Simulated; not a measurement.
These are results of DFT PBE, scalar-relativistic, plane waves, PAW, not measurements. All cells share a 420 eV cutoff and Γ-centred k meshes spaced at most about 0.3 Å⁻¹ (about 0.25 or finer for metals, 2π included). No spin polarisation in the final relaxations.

All energies are static (0 K, no zero-point motion). All come from trial cells, and lower structures may exist.

Problem. Order these relaxed structures of Zn4SnN by energy, lowest first, with the energy over the lowest of them.
A.

```
CELL_PARAMETERS angstrom
4.20079 0.00000 0.00000
-2.10040 3.63799 0.00000
0.00000 0.00000 6.61742
ATOMIC_POSITIONS crystal
Zn 0.33333 0.66667 0.79922
Zn 0.33333 0.66667 0.20078
Zn 0.66667 0.33333 0.79922
Zn 0.66667 0.33333 0.20078
Sn 0.00000 0.00000 0.50000
N 0.00000 0.00000 0.00000
```

B.

```
CELL_PARAMETERS angstrom
-3.58875 3.58875 2.40938
3.58875 -3.58875 2.40938
3.58875 3.58875 -2.40938
ATOMIC_POSITIONS crystal
Zn 0.50000 0.50000 0.50000
Zn 0.00000 0.00000 0.50000
Zn 0.50000 0.00000 0.00000
Zn 0.00000 0.50000 0.00000
Sn 0.00000 0.00000 0.00000
N 0.50000 0.50000 0.00000
```

C.

```
CELL_PARAMETERS angstrom
0.00000 3.63531 3.63531
3.63531 0.00000 3.63531
3.63531 3.63531 0.00000
ATOMIC_POSITIONS crystal
Zn 0.12424 0.12424 0.62727
Zn 0.62727 0.12424 0.12424
Zn 0.12424 0.12424 0.12424
Zn 0.12424 0.62727 0.12424
Sn 0.50000 0.50000 0.50000
N 0.75000 0.75000 0.75000
```

D.

```
CELL_PARAMETERS angstrom
3.63646 0.00000 0.00000
0.00000 3.63646 0.00000
0.00000 0.00000 7.89407
ATOMIC_POSITIONS crystal
Zn 0.50000 0.00000 0.67976
Zn 0.00000 0.50000 0.32024
Zn 0.50000 0.00000 0.32024
Zn 0.00000 0.50000 0.67976
Sn 0.00000 0.00000 0.00000
N 0.50000 0.50000 0.50000
```

Solution. D (0 meV/atom), A (343 meV/atom), B (370 meV/atom), C (394 meV/atom). Forms: D P4/mmm; A P6/mmm; B I4/mmm; C F-43m. Even the lowest lies +0.38 eV/atom against the elements.

A magnetic state wasn't ruled out in cells without spin, among them F-43m. Cells relaxed within their symmetry can be saddle points. Some structure types and database cells were kept out of the candidates from the start, so a known form may be missing.

Run times: 4 of the runs behind this (PBE cell relaxation; inputs of 6 atoms) took 80 s to 6 min of wall time each, on one thread of Intel Xeon at 2.7 GHz. Launch command: `dft run input.yaml --threads 1 --pin off --max-ram 2560MiB --backend cpu --events-out ev --progress --plain --runs-dir out`. The hosts were shared with other jobs. The program was a development build.
